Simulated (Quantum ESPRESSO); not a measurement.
A calculation with Quantum ESPRESSO 7.5 of NbW (ASE script, Cartesian positions):

run.py

```python
import numpy as np
from ase.calculators.espresso import Espresso, EspressoProfile
from ase.io import read

atoms = read('NbW.xyz')

input_data = {
    'control': {'calculation': 'scf', 'prefix': 'pwscf', 'outdir': './tmp', 'tprnfor': True, 'tstress': True, 'disk_io': 'nowf'},
    'system': {'ecutwfc': 55.0, 'ecutrho': 440.0, 'nbnd': 21, 'occupations': 'smearing', 'smearing': 'fd', 'degauss': 0.00367493},
    'electrons': {'conv_thr': 4e-10, 'electron_maxstep': 120, 'mixing_beta': 0.5},
}
pseudopotentials = {'W': 'W_pbe_v1.2.uspp.F.UPF', 'Nb': 'Nb.pbe-spn-kjpaw_psl.0.3.0.UPF'}
profile = EspressoProfile(command='pw.x', pseudo_dir='pseudo')
dft = Espresso(profile=profile, input_data=input_data, pseudopotentials=pseudopotentials, kpts=(9, 9, 9), koffset=(0, 0, 0))
atoms.calc = dft

print(f'energy {atoms.get_potential_energy():.8f} eV')
print('forces (eV/A)')
print(np.round(atoms.get_forces(), 6))
print('stress (eV/A^3, Voigt)')
print(np.round(atoms.get_stress(), 8))
print(f'Fermi level {dft.get_fermi_level():.4f} eV')
```

The input NbW.xyz:

```xyz
2
Lattice="0.0000000000 2.6732835600 2.6732835600 2.6732835600 0.0000000000 2.6732835600 2.6732835600 2.6732835600 0.0000000000" Properties=species:S:1:pos:R:3 pbc="T T T"
Nb     0.0000000000      0.0000000000      0.0000000000
W      2.6732835600      2.6732835600      2.6732835600
```

Potentials or basis: SSSP 1.3 efficiency PBE.

Command:

```console
$ OMP_NUM_THREADS=1 python run.py
```

The cell was built by a generator and needn't be a form met in nature.

Task: Write the same calculation in another form: native input, structure typed inline.

Result: As run:

pw.in

```
&CONTROL
  calculation = 'scf'
  prefix = 'pwscf'
  outdir = './tmp'
  pseudo_dir = './pseudo'
  tprnfor = .true.
  tstress = .true.
  disk_io = 'low'
/
&SYSTEM
  ibrav = 0
  nat = 2
  ntyp = 2
  ecutwfc = 55
  ecutrho = 440
  nbnd = 21
  occupations = 'smearing'
  smearing = 'fd'
  degauss = 0.00367493
/
&ELECTRONS
  conv_thr = 4d-10
  electron_maxstep = 120
  mixing_beta = 0.5
/
ATOMIC_SPECIES
Nb    92.9064 Nb.pbe-spn-kjpaw_psl.0.3.0.UPF
W    183.8400 W_pbe_v1.2.uspp.F.UPF
CELL_PARAMETERS angstrom
   0.0000000000    2.6732835600    2.6732835600
   2.6732835600    0.0000000000    2.6732835600
   2.6732835600    2.6732835600    0.0000000000
ATOMIC_POSITIONS crystal
Nb     0.0000000000    0.0000000000    0.0000000000
W      0.5000000000    0.5000000000    0.5000000000
K_POINTS automatic
9 9 9 0 0 0
```

The input pp_density.in:

```
&INPUTPP
  prefix = 'pwscf'
  outdir = './tmp'
  filplot = 'density.dat'
  plot_num = 0
/
&PLOT
  nfile = 1
  filepp(1) = 'density.dat'
  iflag = 3
  output_format = 6
  fileout = 'density.cube'
/
```

The input pp_potential.in:

```
&INPUTPP
  prefix = 'pwscf'
  outdir = './tmp'
  filplot = 'potential.dat'
  plot_num = 11
/
&PLOT
  nfile = 1
  filepp(1) = 'potential.dat'
  iflag = 3
  output_format = 6
  fileout = 'potential.cube'
/
```

Potentials or basis: SSSP 1.3 efficiency PBE.

Launch:

```bash
$ OMP_NUM_THREADS=1 pw.x -in pw.in > pw.out
$ OMP_NUM_THREADS=1 pp.x -in pp_density.in > pp_density.out
$ OMP_NUM_THREADS=1 pp.x -in pp_potential.in > pp_potential.out
```

Both were run:

|  | ASE script, Cartesian positions | native input, structure typed inline |
| --- | --- | --- |
| Pressure | 1.2 GPa | 1.2 GPa |
| Band gap on the k mesh | none (metal or under the smearing width) | none (metal or under the smearing width) |

Keys that steer only the numerical path or the files written may differ.

Time and hardware: of two timed runs behind this (PBE single point; inputs of 2 atoms), the shorter took 44 s of wall time and the longer 47 s, on one thread of Arm Neoverse V1. The hosts were shared, so the times are rough.
